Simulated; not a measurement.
# EuGa2 (AlB2 type): zero-pressure volume and bulk modulus with RPBE

The task here is to estimate one member of a computed series from the others.

Computed with an electronic-structure code (DFT RPBE with U = 6 eV on Eu 4f, scalar-relativistic, plane waves, PAW, unless a step's input says otherwise).

3 further runs of the same task are left out: 1 that didn't finish, 2 set aside as unsound or not needed.

### The starting structure

The structure is hexagonal, space group P6/mmm (No. 191). The conventional cell has a = 4.303 Å, b = 4.303 Å, c = 4.609 Å, α = 90.00°, β = 90.00°, γ = 120.00°. Around Eu (site symmetry 6/mmm) lie 12 Ga at 3.39 Å. Ga (site symmetry -6m2) is surrounded by 3 Ga at 2.48 Å.

Structure file:

```xyz
3
Lattice="4.3030 0.0000 0.0000 -2.1515 3.7265 0.0000 0.0000 0.0000 4.6087" Properties=species:S:1:pos:R:3 pbc="T T T"
Eu    0.0000    0.0000    0.0000
Ga    0.0000    2.4843    2.3044
Ga    2.1515    1.2422    2.3044
```

At PBE+U (U_eff = 6 eV on Eu 4f), an earlier run found 1.39 GPa for this cell of 24.634 Å³/atom (8×8×6 mesh), metallic, moments in the atoms' spheres Eu 6.97 μB.

The first run:

Input file input.yaml:

```yaml
crystal:
  lattice:
    - [4.3029818104, 0.0, 0.0]
    - [-2.1514909052, 3.7264915598, 0.0]
    - [0.0, 0.0, 4.6087111285]
  atoms:
    - { symbol: Eu, position: [0.0, 0.0, 0.0], spin: 7.66 }
    - { symbol: Ga, position: [0.3333333333, 0.6666666667, 0.5] }
    - { symbol: Ga, position: [0.6666666667, 0.3333333333, 0.5] }
basis:
  ecutwfc: 420
  ecutrho_ratio: 4
kpoints:
  mp_grid: { grid: [8, 8, 6] }
hamiltonian:
  xc: rpbe
  hubbard: { sites: [{ species: Eu, l: f, u_eff: 6.0 }] }
scf:
  occupations: { method: gaussian, width: 0.05 }
  lower_state_search: "off"
output:
  forces: true
  stress: true
  eigenvalues: true
  populations: true
magnetization:
  spin_polarized: true
relax:
  f_tol: 0.02
  max_steps: 40
  cell: { stress_tol: 0.2, fix: [volume] }
checkpoint:
  read: start.run
  write: ck
  compress: false
  write_wavefunctions: false
  write_every: 100000
```

start.run holds the state of a PBE+U run on this cell.

Run with:

```
$ dft run input.yaml --threads 4 --pin off --max-ram 6144MiB --backend cpu --events-out ev --progress --plain --runs-dir out
```

Among the steps run: At the given cell; Stepping to 25.187 Å³/atom; Stepping to 26.509 Å³/atom; Stepping to 26.548 Å³/atom; Stepping to 27.875 Å³/atom; Stepping to 26.600 Å³/atom; Stepping to 26.663 Å³/atom; Volume × 0.98 of the new zero; Volume × 1.02 of the new zero; Volume × 0.96 of the new zero; Volume × 1.04 of the new zero.

One of the session's tables, all rows but one given; the rest of the session is left out.

It belongs to the step «Energy and pressure against volume». 

| volume (Å³/atom) | energy (meV/atom) | pressure (GPa) |
| --- | --- | --- |
| 25.596 | 4.61 | 1.52 |
| 26.129 | ? | ? |
| 26.663 | 0.00 | -0.06 |
| 27.196 | 1.44 | -0.79 |
| 27.729 | 5.09 | -1.42 |

**Question.** Estimate the row for volume (Å³/atom) = 26.129.

Worked estimate for «energy (meV/atom)». A straight line through the neighbours (25.596, 4.61) and (26.663, 0.00) gives 4.61 + (0.00 − 4.61) × (26.129 − 25.596) / (26.663 − 25.596) = 2.31; a parabola fitted to 3 rows on both sides gives 1.06.

**Answer.** energy (meV/atom): 0.97; pressure (GPa): 0.68. In «energy (meV/atom)» the line misses by +1.34 and the parabola by +0.09.

Limits of these values: Warnings in the runs' records: filled band counts differ across k points.

Wall times with 3 atoms in the input, where recorded: PBE+U fixed-volume relaxation, 12 s; RPBE+U fixed-volume relaxation (11 runs), 7.4 to 20 s each. They ran on 4 threads of Arm Neoverse V1. This isn't a like-for-like benchmark. The hosts were shared, and the program was a development build.
